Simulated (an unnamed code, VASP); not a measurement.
## GeSe: VASP beside the unnamed code

```
CELL_PARAMETERS angstrom
3.83000 0.00000 0.00000
0.00000 4.38000 0.00000
0.00000 0.00000 24.17882
ATOMIC_POSITIONS crystal
Ge 0.75000 0.89994 0.33148
Ge 0.25000 0.39619 0.44056
Ge 0.75000 0.60381 0.55944
Ge 0.25000 0.10006 0.66852
Se 0.25000 0.49869 0.33552
Se 0.75000 0.99684 0.43515
Se 0.25000 0.00316 0.56485
Se 0.75000 0.50131 0.66448
```

Alike in both runs: task single point; functional PBE; k mesh 10 × 10 × 1; occupations gaussian, width 0.01 eV; no spin polarisation.

```csv
,VASP,unnamed code
version,VASP 6.6.1,unnamed code
potentials or method,"VASP PAW PBE potentials, release 64 (Ge_d, Se)","scalar-relativistic, plane waves, PAW"
plane-wave cutoff (eV),520,420
valence electrons in the cell,80,120
```

The unnamed code gave:

| Item | Value |
| --- | --- |
| gap on the k mesh at the Fermi level (eV) | 0.88 |
| least direct gap on the mesh (eV) | 1.08 |

Q: What did VASP give for the same quantities?

A: gap on the k mesh at the Fermi level (eV): 0.88; least direct gap on the mesh (eV): 1.07.

With one functional, cell and mesh, what is left measures potentials, basis and numerics. The two sets of potentials don't hold the same shells in valence.

Cost of the runs:

|  | VASP | unnamed code |
| --- | --- | --- |
| wall time | not given | 79 s |
| run on | 1 core | 2 threads |
| processor | AMD EPYC 9R45 (Zen 5) | Arm Neoverse V1 |
| launch command | `mpirun -np 1 vasp_std > vasp.out` | `dft run input.yaml --threads 2 --pin off --max-ram 6144MiB --backend cpu --events-out ev --progress --plain --runs-dir out` |

Each run was timed once on a shared host, so it is rough. A time includes anything else that the run computed. The unnamed code was a development build.
